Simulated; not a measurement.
**Structure relaxation of VPt2**

Level of theory: DFT PBE, scalar-relativistic, plane waves, PAW. Cutoff 420 eV, Γ-centred k mesh, Gaussian smearing, no spin polarisation in the final step.

The start puts VPt2 on the fluorite structure type (Fm-3m, No. 225), with V in place of Ca, Pt in place of F, at a guessed volume.

```
V Pt
1.0
     0.00000    2.77541    2.77541
     2.77541    0.00000    2.77541
     2.77541    2.77541    0.00000
V Pt
1 2
Cartesian
  0.0000 0.0000 0.0000
  1.3877 1.3877 1.3877
  4.1631 4.1631 4.1631
```

Cell and atoms relax at zero pressure; the relaxation can't lower the symmetry of the start. After a coarse first stage the cell is made exact in the group found at 0.06 Å.

The zero of energy is the elements' standard structures at the same level; no fitted shifts are applied.

**Question.** Which crystal results?

**Answer.** It keeps Fm-3m (No. 225). The result has the fluorite structure. Conventional cell: a = 5.878 Å. V has 8 Pt at 2.55 Å; Pt is coordinated by 4 V at 2.55 Å and 6 Pt at 2.94 Å.

```
V Pt
1.0
     0.00000    2.93913    2.93913
     2.93913    0.00000    2.93913
     2.93913    2.93913    0.00000
V Pt
1 2
Direct
  0.00000 0.00000 0.00000
  0.25000 0.25000 0.25000
  0.75000 0.75000 0.75000
```

**Question.** What are its volume, energy, density and gap?

**Answer.** The volume per atom is 16.93 Å³. The density is 14.42 g/cm³, the energy over the elements is -0.22 eV/atom and the gap on the 14×14×14 mesh is 0 eV (a metal).

The final run used a 14×14×14 mesh on its 3-atom cell and 0.10 eV smearing. The k mesh leaves about 4 meV/atom of noise in metals. Spin–orbit coupling is left out. Symmetry constrained the relaxation, so the result can be a saddle point.

Cost: 3 runs of about 0.35 core-minutes in all, on Intel Xeon 6975P-C (Granite Rapids) (shared hosts).